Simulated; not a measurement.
VSb₂: the change of pressure and energy above given cell with volume ratio

Plane-wave density functional theory, PAW datasets, Gaussian smearing 0.05 eV: equation of state, the given cell scaled in volume with shape and atoms relaxed at each volume. The results are calculated, by an electronic-structure code.

The cell before it is scaled or strained (space group P-3m1, No. 164):
```
VSb2
1.0
      3.3943     0.0000     0.0000
     -1.6971     2.9395     0.0000
      0.0000     0.0000     6.3045
V Sb
1 2
Direct
  0.00000 0.00000 0.00000
  0.33330 0.66670 0.29020
  0.66670 0.33330 0.70980
```

Settings of every row: paw set soft_2; functional PBEsol; spin treatment collinear; moment partition spheres; spin axis none; wave cutoff 420 eV; k mesh 10x10x6; symmetry use detected.

Atom hubbard u: 0 on all atoms.

Limits: no dispersion term, layers or molecules are underbound; not tested for a lower state; starting moments were lost; the cell comes from a prototype or a list of computed structures and needn't be the stable phase; with one magnetic atom in the cell only parallel moments are possible.

| row | volume ratio | V (Å³/atom) | pressure (GPa) | energy above given cell (meV per atom) |
| --- | --- | --- | --- | --- |
| 1 | 0.96 | 20.129 | 3.703 | 9.44 |
| 2 | 0.98 | 20.549 | ? | ? |
| 3 | 1 | 20.968 | -0.007 | 0 |
| 4 | 1.02 | 21.388 | -1.538 | 2.05 |
| 5 | 1.04 | 21.807 | -2.864 | 7.86 |

Question: what pressure and energy above given cell should row 2 give?

Worked fit of pressure. Take u = (V_r/V)^(2/3) − 1 with V_r = 21.178 Å³ an atom, which is twice the finite (Eulerian) strain; such expansions in the strain, on which the Birch-Murnaghan equation of state is built, carry the rest volume and the bulk modulus. The shown rows have u = 0.03445, 0.00667, -0.00656, -0.01932. Least squares give pressure = −0.7979 + 115.48 × u + 440.51 × u² GPa; a straight line predicts inner rows, each left out in turn, worse (root mean square 0.19 against 0.003 GPa). The rows lie off it by 0.000, 0.001, -0.002, 0.001. The pressure vanishes at u = 0.0067, or V = 20.97 Å³ an atom, and there the bulk modulus with shape and atoms relaxed is B = −V dP/dV = (2/3)(1 + u) dP/du = 81.5 GPa. The withheld row has u = 0.0203, so the fit gives −0.7979 + 115.48 × (0.0203) + 440.51 × (0.0203)² = 1.728 GPa.

The calculation gave 1.731 GPa. The fit lies 0.003 GPa (0.046 % of the column's range) below it; its largest miss of a shown row is 0.002 GPa.

Worked fit of energy above given cell. Take u = (V_r/V)^(2/3) − 1 with V_r = 21.178 Å³ an atom, which is twice the finite (Eulerian) strain; such expansions in the strain, on which the Birch-Murnaghan equation of state is built, carry the rest volume and the bulk modulus. The shown rows have u = 0.03445, 0.00667, -0.00656, -0.01932. Least squares give energy above given cell = 0.507 − 151.22 × u + 11913.2 × u² meV per atom; a straight line predicts inner rows, each left out in turn, worse (root mean square 5.3 against 0.079 meV per atom). The rows lie off it by 0.00, -0.03, 0.04, -0.02. Its lowest point lies at u = 0.0063, or V = 20.98 Å³ an atom, and the curvature there gives the bulk modulus with shape and atoms relaxed, B = (4/9)(1 + u)² E″(u)/V = 81.9 GPa. The withheld row has u = 0.0203, so the fit gives 0.507 − 151.22 × (0.0203) + 11913.2 × (0.0203)² = 2.35 meV per atom.

The calculation gave 2.27 meV per atom. The fit lies 0.08 meV per atom (3.5 % of the value, 0.85 % of the column's range) above it; its largest miss of a shown row is 0.04 meV per atom.

Timing: 5 of the runs behind this (inputs of 3 atoms) needed 15 to 28 s of wall time each (median 27 s), on 4 threads (processor not recorded). The program was a development build.
